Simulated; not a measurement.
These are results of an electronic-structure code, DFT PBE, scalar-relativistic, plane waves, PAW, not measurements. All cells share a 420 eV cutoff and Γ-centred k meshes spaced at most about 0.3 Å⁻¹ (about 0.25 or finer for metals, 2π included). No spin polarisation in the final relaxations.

Temperature and zero-point effects are left out. All come from trial cells, and lower structures may exist.

Task: Order these relaxed structures of LiSiP by energy, lowest first, with the energy over the lowest of them.
A. Space group P6_3/mmc (No. 194), hexagonal, a = 4.019 Å, c = 7.713 Å. Around Li lie 6 P at 3.02 Å and 6 Si at 3.02 Å; Si is surrounded by 3 P at 2.32 Å and 6 Li at 3.02 Å; around P lie 3 Si at 2.32 Å and 6 Li at 3.02 Å.
B. Space group P-6m2 (No. 187), hexagonal, a = 4.035 Å, c = 3.703 Å. Around Li lie 6 P at 2.98 Å and 6 Si at 2.98 Å; Si is surrounded by 3 P at 2.33 Å and 6 Li at 2.98 Å; P has 3 Si at 2.33 Å and 6 Li at 2.98 Å.

Result: B (0 meV/atom), A (33 meV/atom). Forms: B P-6m2; A P6_3/mmc.

Cells relaxed within their symmetry can be saddle points. Some structure types and database cells were kept out of the candidates from the start, so a known form may be missing.

Run times: of two of the runs behind this (PBE cell relaxation; inputs of 3 to 6 atoms), the shorter needed 22 s of wall time and the longer 55 s, on one thread of Arm Neoverse V1. Launch command: `dft run input.yaml --threads 1 --pin off --max-ram 2048MiB --backend cpu --events-out ev --progress --plain --runs-dir out`. The hosts were shared, and the program was a development build.
